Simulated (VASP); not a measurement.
# CeN (Pm-3m) in VASP: single point with PBEsol

Aim: the single point of CeN with PBEsol.

Everything below comes from runs of VASP 6.6.1. Logs are shortened: lines on timing, memory, paths and dates and some standing lists are left out, and cuts for length are marked.

### 1 The crystal as given

Symmetry: Pm-3m, No. 221, cubic system. Conventional cell: a = 3.060 Å, b = 3.060 Å, c = 3.060 Å, α = 90.00°, β = 90.00°, γ = 90.00°. Ce (site symmetry m-3m) has 8 N at 2.65 Å as nearest neighbours. N (site symmetry m-3m) is surrounded by 8 Ce at 2.65 Å.

The cell comes from a database or a generator and needn't be the stable form of this composition.

### 2 Single point, PBEsol, collinear spin, typed start

Input file INCAR:

```
PREC     = Accurate       # precision mode
ENCUT    = 520            # plane-wave cutoff, eV
EDIFF    = 1E-7           # SCF threshold, eV
ISMEAR   = 0              # smearing method
SIGMA    = 0.05           # smearing width, eV
LREAL    = False          # projectors in reciprocal space
LASPH    = True           # aspherical terms in the spheres
NELM     = 150            # most SCF steps
ALGO     = Fast           # electronic algorithm
ISIF     = 2              # what is computed and relaxed
LWAVE    = False          # write WAVECAR
LCHARG   = False          # write CHGCAR
ISPIN    = 2              # spin polarisation
MAGMOM   = 1 0            # initial moments
LORBIT   = 11             # projections on sites
LMAXMIX  = 6              # l up to which the mixer works
GGA      = PS             # functional
NBANDS   = 20             # bands
```

Input file KPOINTS:

```
Automatic mesh
0
Gamma
  10 10 10
```

Input file POSCAR:

```
CeN
1.0
    3.0595753755      0.0000000000      0.0000000000
    0.0000000000      3.0595753755      0.0000000000
    0.0000000000      0.0000000000      3.0595753755
Ce N
1 1
Direct
    0.0000000000      0.0000000000      0.0000000000
    0.5000000000      0.5000000000      0.5000000000
```

Potentials or basis: VASP PAW PBE potentials, release 64 (Ce, N).

Run with:

```sh
> cat potpaw_PBE.64/Ce/POTCAR potpaw_PBE.64/N/POTCAR > POTCAR
> mpirun -np 1 vasp_std > vasp.out
```

OUTCAR:

```text
PREC = Accurate
   ENCUT = 520
   EDIFF = 1E-7
   ISMEAR = 0
   LREAL = False
   LASPH = True
   NELM = 150
   ISIF = 2
   ISPIN = 2
   LORBIT = 11
   GGA = PS

 ion  position               nearest neighbor table
   1  0.000  0.000  0.000-
   2  0.500  0.500  0.500-

  LATTYP: Found a simple cubic cell.
 ALAT       =     3.0595753755

  Lattice vectors:

 A1 = (   3.0595753755,   0.0000000000,   0.0000000000)
 A2 = (   0.0000000000,   3.0595753755,   0.0000000000)
 A3 = (   0.0000000000,   0.0000000000,   3.0595753755)

Analysis of symmetry for initial positions (statically):
=====================================================================
 Subroutine PRICEL returns:
 Original cell was already a primitive cell.

 Routine SETGRP: Setting up the symmetry group for a
 simple cubic supercell.

 Subroutine GETGRP returns: Found 48 space group operations
 (whereof 48 operations were pure point group operations)
 out of a pool of 48 trial point group operations.

The static configuration has the point symmetry O_h .

Analysis of symmetry for dynamics (positions and initial velocities):
=====================================================================
 Subroutine PRICEL returns:
 Original cell was already a primitive cell.

 Routine SETGRP: Setting up the symmetry group for a
 simple cubic supercell.

 Subroutine GETGRP returns: Found 48 space group operations
 (whereof 48 operations were pure point group operations)
 out of a pool of 48 trial point group operations.

The dynamic configuration has the point symmetry O_h .

Analysis of structural, dynamic, and magnetic symmetry:
=====================================================================
 Subroutine PRICEL returns:
 Original cell was already a primitive cell.

 Routine SETGRP: Setting up the symmetry group for a
 simple cubic supercell.

 Subroutine GETGRP returns: Found 48 space group operations
 (whereof 48 operations were pure point group operations)
 out of a pool of 48 trial point group operations.

The overall configuration has the point symmetry O_h .

 Subroutine INISYM returns: Found 48 space group operations
 (whereof 48 operations are pure point group operations),
 and found     1 'primitive' translations

[... 115 lines left out ...]
  volume/ion in A,a.u.               =      14.32        96.64
  Fermi-wavevector in a.u.,A,eV,Ry     =   1.375825  2.599933 25.754406  1.892895
  Thomas-Fermi vector in A             =   2.501126
   LORBIT       =     11    0 simple, 1 ext, 2 COOP (PROOUT), +10 PAW based schemes
   GGA     = PS    functional components
   LHFCALC =     F    Hartree Fock is set to
   AEXX    =    0.0000 exact exchange contribution
   IVDW    =     0    specifies the selected vdW correction
   LEPSILON=     F    determine dielectric tensor
   LRPA    =     F    only Hartree local field effects (RPA)
 spin polarized calculation
 RMM-DIIS sequential band-by-band and
 Gauss-broadening in eV      SIGMA  =   0.05
  energy-cutoff  :      520.00
  volume of cell :       28.64
 maximum number of plane-waves:       804
 NGX is ok and might be reduce to    24
   NGX = 11   NGY = 11   NGZ = 11

 number of electron      17.0000001 magnetization      -0.0000016

 number of electron      17.0000001 magnetization       0.0000357

 Free energy of the ion-electron system (eV)
  ---------------------------------------------------
  ext. energy  EPLUGINS =         0.00000000
  ---------------------------------------------------
  free energy    TOTEN  =       -17.26318888 eV

  energy without entropy =      -17.26015923  energy(sigma->0) =      -17.26167406

 E-fermi :  10.1068     XC(G=0): -12.5464

 val. band max:       10.1026719627   @ k =   0.4000   0.2000   0.0000
 cond. band min:      10.1119705559   @ k =   0.3000   0.0000   0.0000
 fundamental gap:      0.0092985932
 Fermi energy:        10.1067918095

 spin component 1

 k-point     1 :       0.0000    0.0000    0.0000
  band No.  band energies     occupation
      1     -24.9865      1.00000
      2      -6.1416      1.00000
      3      -6.1416      1.00000
      4      -6.1416      1.00000
      5      -3.6375      1.00000
      6       8.4866      1.00000
[... 541 lines left out ...]
     19      17.3934      0.00000
     20      17.9725      0.00000

 [... further k-points ...]

 spin component 2

 k-point     1 :       0.0000    0.0000    0.0000
  band No.  band energies     occupation
      1     -24.9865      1.00000
      2      -6.1415      1.00000
      3      -6.1415      1.00000
      4      -6.1415      1.00000
      5      -3.6375      1.00000
      6       8.4866      1.00000
[... 541 lines left out ...]
     19      17.3934      0.00000
     20      17.9718      0.00000

 [... further k-points ...]

------------------------ aborting loop because EDIFF is reached ----------------------------------------

  FORCE on cell =-STRESS in cart. coord.  units (eV):
  Direction    XX          YY          ZZ          XY          YZ          ZX
  --------------------------------------------------------------------------------------
  -------------------------------------------------------------------------------------
  Total       -2.0554449     -2.0554449     -2.0554449     -0.0000000     -0.0000000     -0.0000000
  in kB     -114.9828161   -114.9828161   -114.9828161     -0.0000000     -0.0000000     -0.0000000
  external PRESSURE =    -114.9828161 kB  Pullay stress =       0.0000000 kB

 VOLUME and BASIS-vectors are now :
 -----------------------------------------------------------------------------
  energy-cutoff  :      520.00
  volume of cell :       28.64
      direct lattice vectors                 reciprocal lattice vectors
     3.059575376  0.000000000  0.000000000     0.326842740  0.000000000  0.000000000
     0.000000000  3.059575376  0.000000000     0.000000000  0.326842740  0.000000000
     0.000000000  0.000000000  3.059575376     0.000000000  0.000000000  0.326842740

 POSITION                                       TOTAL-FORCE (eV/Angst)
 -----------------------------------------------------------------------------------
      0.00000      0.00000      0.00000         0.000000      0.000000      0.000000
      1.52979      1.52979      1.52979         0.000000      0.000000      0.000000
 -----------------------------------------------------------------------------------
    total drift:                                0.000000      0.000000     -0.000000

  FREE ENERGIE OF THE ION-ELECTRON SYSTEM (eV)
  ---------------------------------------------------
  free  energy   TOTEN  =       -17.2631888827 eV

  energy  without entropy=      -17.2601592341  energy(sigma->0) =      -17.26167406

 total charge

# of ion       s       p       d       f       tot
--------------------------------------------------
    1        2.021   5.673   1.090   1.074   9.858
    2        1.248   2.320   0.000   0.000   3.568
--------------------------------------------------
tot          3.270   7.992   1.090   1.074  13.426

 magnetization (x)

# of ion       s       p       d       f       tot
--------------------------------------------------
    1        0.000  -0.000   0.000   0.000   0.000
    2       -0.000  -0.000   0.000   0.000  -0.000
--------------------------------------------------
tot          0.000  -0.000   0.000   0.000   0.000
```

OSZICAR:

```text
N       E                     dE             d eps       ncg     rms          rms(c)
DAV:   1     0.121508077204E+03    0.12151E+03   -0.71872E+03  4748   0.115E+03
DAV:   2    -0.595522272394E+01   -0.12746E+03   -0.10020E+03  4808   0.201E+02
DAV:   3    -0.193060623985E+02   -0.13351E+02   -0.12798E+02  5040   0.772E+01
[... 45 lines left out ...]
RMM:  49    -0.172631883377E+02   -0.20429E-06   -0.19974E-06  2660   0.356E-03    0.683E-03
RMM:  50    -0.172631885229E+02   -0.18528E-06   -0.18289E-06  2630   0.326E-03    0.719E-03
RMM:  51    -0.172631886616E+02   -0.13863E-06   -0.13528E-06  2486   0.294E-03    0.731E-03
RMM:  52    -0.172631887877E+02   -0.12618E-06   -0.12472E-06  2370   0.268E-03    0.747E-03
RMM:  53    -0.172631888827E+02   -0.95001E-07   -0.92735E-07  2314   0.244E-03
   1 F= -.17263189E+02 E0= -.17261674E+02  d E =-.302965E-02  mag=     0.0000
```

It took 1.9 min on 1 thread of Intel Xeon Platinum 8488C (Sapphire Rapids), shared host; peak memory 0.2 GiB.

Results:

```
Free energy                                           : -17.2632 eV
Pressure                                              : -11.5 GPa
Band gap on the k mesh                                : none (metal or under the smearing width)
Net moment                                            : 0.00 μB per cell
Valence electrons inside the program's atomic spheres : Ce 9.86; N 3.57
```

Levels at points of the mesh, in eV from the Fermi level:
Spin up:
| k point | band 4 | band 5 | band 6 | band 7 | band 8 | band 9 | band 10 | band 11 | band 12 | band 13 |
| --- | --- | --- | --- | --- | --- | --- | --- | --- | --- | --- |
| (0.00, 0.00, 0.00) | -16.25 | -13.74 | -1.62 | -1.62 | -1.17 | -1.17 | -1.17 | 0.30 | 0.30 | 0.30 |
| (0.50, 0.00, 0.00) | -15.82 | -11.52 | -4.71 | -2.22 | -2.22 | -0.39 | -0.24 | 0.13 | 0.44 | 0.44 |
| (0.50, 0.50, 0.00) | -15.50 | -13.53 | -2.35 | -2.35 | -1.71 | 0.46 | 0.46 | 0.78 | 0.86 | 0.86 |
| (0.50, 0.50, 0.50) | -18.19 | -12.54 | -5.73 | -5.73 | -5.73 | 0.43 | 0.43 | 0.43 | 0.77 | 0.81 |
Spin down:
```tsv
k point	band 4	band 5	band 6	band 7	band 8	band 9	band 10	band 11	band 12	band 13
(0.00, 0.00, 0.00)	-16.25	-13.74	-1.62	-1.62	-1.17	-1.17	-1.17	0.30	0.30	0.30
(0.50, 0.00, 0.00)	-15.82	-11.52	-4.71	-2.22	-2.22	-0.39	-0.24	0.13	0.44	0.44
(0.50, 0.50, 0.00)	-15.50	-13.53	-2.35	-2.35	-1.71	0.46	0.46	0.78	0.86	0.86
(0.50, 0.50, 0.50)	-18.19	-12.54	-5.73	-5.73	-5.73	0.43	0.43	0.43	0.77	0.81
```

Caveat: the magnetic or orbital state may not be the lowest; the PAW data sets were made with another functional, which shifts forces and pressure a little; spin-orbit coupling is left out, which moves the levels of the heavy elements; without U or exact exchange the f levels are misplaced, which can shift volumes.
